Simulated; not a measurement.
## Structure search for Al6W

Method: DFT PBE, scalar-relativistic, plane waves, PAW. All cells share a 420 eV cutoff and Γ-centred k meshes spaced at most about 0.3 Å⁻¹ (about 0.25 or finer for metals, 2π included). No spin polarisation.

Energies over the elements count from the elements' standard structures at the same level, with no fitted energy shifts.

These are static total energies at zero pressure. The comparison covers the computed candidates alone. For metals, differences of a few meV/atom aren't resolved. Spin–orbit coupling, which can matter for W, is left out.

Invented guesses were relaxed alike, and ends that match in structure were merged. ΔE counts from the first row. Coordination counts all near atoms (those within 1.25 times the shortest distance at each site).

```
#                         reached from  type and space group  atoms  Å³/atom  coordination  ΔE (meV/atom)  gap on mesh (eV)
1                          random cell      P4/mmm (No. 123)      7     17.0   Al 10, W 12              0              0.00
2  a cell proposed by chemical analogy      P6_3/m (No. 176)     14     15.8   Al 12, W 12              4              0.00
3  a cell proposed by chemical analogy         R-3 (No. 148)      7     15.9   Al 12, W 12             41              0.00
4  a cell proposed by chemical analogy         Cmcm (No. 63)     14     17.1   Al 11, W 10             41              0.00
5  a cell proposed by chemical analogy      I4/mmm (No. 139)      7     16.1   Al 12, W 12            112              0.00
```

The first two are tied within the noise. The first: Space group P4/mmm (No. 123), tetragonal, a = 5.622 Å, c = 3.755 Å. Al on a site of symmetry m2m is surrounded by 8 Al at 2.72–2.90 Å and 2 W at 2.78 Å; around Al on a site of symmetry mmm lie 8 Al at 2.73 Å and 2 W at 2.81 Å; around W lie 12 Al at 2.78–2.81 Å. Its energy over the elements is −0.08 eV/atom. Whether it is stable depends on the other phases of the system, which aren't compared here. An observed structure of this formula, if there is one, may be missing.

```xyz
7
Lattice="5.6222 0.0000 0.0000 0.0000 5.6222 0.0000 0.0000 0.0000 3.7551" Properties=species:S:1:pos:R:3 pbc="T T T"
Al    4.2598    4.2598    0.0000
Al    1.3624    1.3624    0.0000
Al    1.3624    4.2598    0.0000
Al    4.2598    1.3624    0.0000
Al    2.8111    0.0000    1.8776
Al    0.0000    2.8111    1.8776
W     2.8111    2.8111    1.8776
```

The second: Space group P6_3/m (No. 176), hexagonal, a = 7.454 Å, c = 4.607 Å. Al on its first site is surrounded by 8 Al at 2.70–2.89 Å, 3 W at 2.80–2.81 Å and 1 Al at 3.10 Å; Al on its second site has 10 Al at 2.70–2.89 Å, 1 W at 2.73 Å and 1 Al at 3.10 Å; W is surrounded by 12 Al at 2.73–2.81 Å. Counting all near atoms, the first has Al 10, W 12 and the second has Al 12, W 12. Cells relaxed within their symmetry can be saddle points.
